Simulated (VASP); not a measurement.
# VASP inputs for KH (zincblende)

INCAR, step 1 (ground state)

```
PREC = Accurate
LASPH = .TRUE.
GGA = PE
EDIFF = 1E-7
LWAVE = .TRUE.
ENCUT = 500
SIGMA = 0.01
LCHARG = .FALSE.
ISMEAR = 0
NELM = 120
LREAL = .FALSE.
```

INCAR, step 2 (empty bands)

```
LWAVE = .TRUE.
NELM = 1
ISTART = 1
GGA = PE
LREAL = .FALSE.
PREC = Accurate
LOPTICS = .TRUE.
LASPH = .TRUE.
NBANDS = 183
ALGO = Exact
ENCUT = 500
ISMEAR = 0
LCHARG = .FALSE.
SIGMA = 0.01
EDIFF = 1E-7
```

INCAR, step 3 (GW)

```
LASPH = .TRUE.
NBANDSGW = 13
LWAVE = .FALSE.
NOMEGA = 64
ISTART = 1
ALGO = EVGW0
ISMEAR = 0
ENCUTGWSOFT = 120
LCHARG = .FALSE.
PREC = Accurate
PRECFOCK = Fast
GGA = PE
SIGMA = 0.01
ENCUT = 500
NELMGW = 1
NBANDS = 183
NELM = 120
LREAL = .FALSE.
EDIFF = 1E-7
ENCUTGW = 120
```

KPOINTS

```
KPOINTS created by Atomic Simulation Environment
0
Gamma
4 4 4
0 0 0
```

POSCAR

```
K  H
 1.0000000000000000
     0.0000000000000000    3.1042287845000001    3.1042287845000001
     3.1042287845000001    0.0000000000000000    3.1042287845000001
     3.1042287845000001    3.1042287845000001    0.0000000000000000
 K   H
   1   1
Cartesian
  0.0000000000000000  0.0000000000000000  0.0000000000000000
  1.5521143922499998  1.5521143922499998  1.5521143922499998
```

VASP ran with the GW set of PAW datasets (10 valence electrons in the cell).

**Question.** Predict the results.

**Answer.** PBE gap on the mesh 3.64 eV; G₀W₀ gap on the mesh 5.93 eV.
